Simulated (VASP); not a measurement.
# MnS: DFT+U with U raised in steps, by symmetry

MnS, Fm-3m (no. 225), 4 atoms in the cell. PBE, DFT+U, U raised in steps; PAW potentials Mn_pv, S (PBE set).

| Symmetry (ISYM) | U at once less U in steps (meV/atom) | Gap with U at once (eV) |
|---|---|---|
| 0 | 0.0 | 2.26 |
| 2 | 0.0 | 2.26 |

Limits: One magnetic order was run, so the gaps needn't be those of the ground state; other fillings of the same shell may lie lower.

## Input of the first row

INCAR.step1:
```
PREC = Accurate
ENCUT = 520
EDIFF = 1E-6
NELM = 200
ALGO = Normal
ISMEAR = 0
SIGMA = 0.05
LREAL = F
LASPH = T
LMAXMIX = 4
LORBIT = 11
LWAVE = T
LCHARG = T
GGA = PE
ISPIN = 2
MAGMOM = 5 -5 0 0
ISYM = 0
AMIX = 0.2
BMIX = 1E-4
AMIX_MAG = 0.8
BMIX_MAG = 1E-4
LDAU = T
LDAUTYPE = 2
LDAUL = 2 -1
LDAUU = 0 0
LDAUJ = 0 0
LDAUPRINT = 1
```

INCAR.step2, as INCAR.step1 but for:
```
- LDAUU = 0 0
+ LDAUU = 1 0
+ ISTART = 1
+ ICHARG = 1
```

INCAR.step3, as INCAR.step2 but for:
```
- LDAUU = 1 0
+ LDAUU = 2 0
```

INCAR.step4 to INCAR.step5 change the same tag again: LDAUU = 3 0, 4 0.

INCAR.step6, as INCAR.step5 but for:
```
- LWAVE = T
- LCHARG = T
- ISTART = 1
- ICHARG = 1
+ LWAVE = F
+ LCHARG = F
```

KPOINTS:
```
k-points
0
Gamma
  6 6 6
```

POSCAR:
```
MnS
1.0
    0.0000000000      2.6045000000      2.6045000000
    2.6045000000      0.0000000000      2.6045000000
    2.6045000000      5.2090000000     -2.6045000000
Mn S
2 2
Direct
    0.0000000000      0.0000000000      0.0000000000
    0.0000000000      0.5000000000      0.5000000000
    0.5000000000      0.7500000000      0.2500000000
    0.5000000000      0.2500000000      0.7500000000
```

Commands (each step's output is kept before the next begins):
```
cat potpaw_PBE.64/Mn_pv/POTCAR potpaw_PBE.64/S/POTCAR > POTCAR
cp INCAR.step1 INCAR
mpirun -np 4 vasp_std > vasp.out
cp INCAR.step2 INCAR
mpirun -np 4 vasp_std > vasp.out
cp INCAR.step3 INCAR
mpirun -np 4 vasp_std > vasp.out
cp INCAR.step4 INCAR
mpirun -np 4 vasp_std > vasp.out
cp INCAR.step5 INCAR
mpirun -np 4 vasp_std > vasp.out
rm WAVECAR CHGCAR CHG
cp INCAR.step6 INCAR
mpirun -np 4 vasp_std > vasp.out
```

Changes of the last row against the first:
```
(all steps)
- ISYM = 0
+ ISYM = 2
```

VASP 6.6.1 took 428 s on 4 cores (Intel Xeon 6975P-C (Granite Rapids)), a shared host.
